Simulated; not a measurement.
This is a relaxation of cell and atoms with the program on Al3As2N as one 6-atom ordering (Imm2) on the zincblende lattice; the level of theory is r2SCAN. The starting cell comes from a relaxation with PBE.

```yaml
crystal:
  lattice:
    - [-1.8624398536, 5.6575192217, 2.5916993287]
    - [1.8624398536, -5.6575192217, 2.5916993287]
    - [1.8624398536, 5.6575192217, -2.5916993287]
  atoms:
    - { symbol: "N", position: [-0.0003141654, -0.0003141654, 0.0] }
    - { symbol: Al, position: [0.1810436059, 0.6810436059, 0.5] }
    - { symbol: As, position: [0.3321331574, -0.0048671817, 0.3370003391] }
    - { symbol: Al, position: [0.6503292672, 0.7895024614, 0.8608268058] }
    - { symbol: As, position: [0.6581324792, -0.0048671817, 0.6629996609] }
    - { symbol: Al, position: [0.9286756557, 0.7895024614, 0.1391731942] }
kpoints:
  mp_grid: { grid: [8, 8, 8] }
hamiltonian:
  xc: r2scan
scf:
  occupations: { method: fermi_dirac, width: 0.02 }
relax:
  f_tol: 0.005
  cell: {}
```

The trajectory has 6 recorded frames, each with fractional positions and then forces in eV/Å along x, y and z. Some frames, the last among them, repeat a geometry solved again on a basis re-selected at its cell; pressure is positive in compression.

Step 1: energy 0.0 meV/atom from step 1, largest force component 0.174 eV/Å, pressure -2.39 GPa; a = 6.496 Å, b = 6.496 Å, c = 6.496 Å, α = 146.68°, β = 58.86°, γ = 132.97°
```
N  0.9997 0.9997 0.0000     0.000   0.000  -0.156
Al 0.1810 0.6810 0.5000     0.000   0.000   0.174
As 0.3321 0.9951 0.3370     0.000   0.044   0.057
Al 0.6503 0.7895 0.8608     0.000  -0.039  -0.066
As 0.6581 0.9951 0.6630     0.000  -0.044   0.057
Al 0.9287 0.7895 0.1392     0.000   0.039  -0.066
```

Step 2: energy -3.4 meV/atom from step 1, largest force component 0.068 eV/Å, pressure -0.26 GPa; a = 6.449 Å, b = 6.449 Å, c = 6.449 Å, α = 146.67°, β = 58.88°, γ = 132.94°
```
N  0.9989 0.9989 0.0000     0.000   0.000  -0.047
Al 0.1833 0.6833 0.5000     0.000   0.000  -0.054
As 0.3324 0.9954 0.3370     0.000   0.007   0.001
Al 0.6486 0.7885 0.8601     0.000   0.068   0.050
As 0.6584 0.9954 0.6630     0.000  -0.007   0.001
Al 0.9284 0.7885 0.1399     0.000  -0.068   0.050
```

Q: How does the relaxation go on, and where does it end?

A:
Step 3: energy -3.5 meV/atom from step 1, largest force component 0.017 eV/Å, pressure -0.02 GPa; a = 6.442 Å, b = 6.442 Å, c = 6.442 Å, α = 146.68°, β = 58.93°, γ = 132.88°
```
N  0.9989 0.9989 0.0000     0.000   0.000  -0.017
Al 0.1824 0.6824 0.5000     0.000   0.000  -0.005
As 0.3326 0.9954 0.3372     0.000  -0.010  -0.001
Al 0.6492 0.7890 0.8603     0.000   0.012   0.012
As 0.6582 0.9954 0.6628     0.000   0.010  -0.001
Al 0.9287 0.7890 0.1397     0.000  -0.012   0.012
```

Step 4: energy -3.5 meV/atom from step 1, largest force component 0.008 eV/Å, pressure 0.00 GPa; a = 6.443 Å, b = 6.443 Å, c = 6.443 Å, α = 146.69°, β = 58.91°, γ = 132.90°
```
N  0.9988 0.9988 0.0000     0.000   0.000  -0.008
Al 0.1824 0.6824 0.5000     0.000   0.000   0.004
As 0.3325 0.9954 0.3371     0.000   0.003   0.001
Al 0.6494 0.7891 0.8603     0.000   0.004   0.002
As 0.6582 0.9954 0.6629     0.000  -0.003   0.001
Al 0.9287 0.7891 0.1397     0.000  -0.004   0.002
```

Step 5: energy -3.5 meV/atom from step 1, largest force component 0.002 eV/Å, pressure 0.00 GPa; a = 6.443 Å, b = 6.443 Å, c = 6.443 Å, α = 146.68°, β = 58.91°, γ = 132.91°
```
N  0.9987 0.9987 0.0000     0.000   0.000  -0.001
Al 0.1824 0.6824 0.5000     0.000   0.000   0.002
As 0.3325 0.9954 0.3371     0.000   0.001   0.000
Al 0.6494 0.7891 0.8603     0.000   0.001   0.000
As 0.6583 0.9954 0.6629     0.000  -0.001   0.000
Al 0.9287 0.7891 0.1397     0.000  -0.001   0.000
```

Step 6: energy -3.5 meV/atom from step 1, largest force component 0.002 eV/Å, pressure 0.00 GPa; a = 6.443 Å, b = 6.443 Å, c = 6.443 Å, α = 146.68°, β = 58.91°, γ = 132.91°
```
N  0.9987 0.9987 0.0000     0.000   0.000  -0.001
Al 0.1824 0.6824 0.5000     0.000   0.000   0.002
As 0.3325 0.9954 0.3371     0.000   0.001  -0.001
Al 0.6494 0.7891 0.8603     0.000   0.000   0.000
As 0.6583 0.9954 0.6629     0.000  -0.001  -0.001
Al 0.9287 0.7891 0.1397     0.000   0.000   0.000
```

In 5 steps the volume changed by -2.3 %; between the first SCF and the last, each on a basis chosen for its cell, the energy fell by 3.5 meV an atom. Final cell: it is orthorhombic, Imm2 (No. 44); a = 3.694 Å, b = 11.221 Å, c = 5.148 Å in the conventional setting, 17.78 Å³ an atom. N is surrounded by 4 Al at 1.90–2.07 Å; Al is surrounded by 2 N at 2.07 Å and 2 As at 2.44 Å; As is surrounded by 4 Al at 2.40–2.46 Å; Al is surrounded by 1 N at 1.90 Å and 3 As at 2.40–2.46 Å.

Run as `dft run input.yaml --threads 4 --pin off --max-ram 6451MiB --backend cpu --events-out ev --progress --plain --runs-dir out`. It took 65 s on 4 threads of Arm Neoverse V2, on a shared host, load about 0.5 per core; peak host memory 0.77 GiB.

Spin-unpolarised throughout. Whether this structure exists isn't addressed.
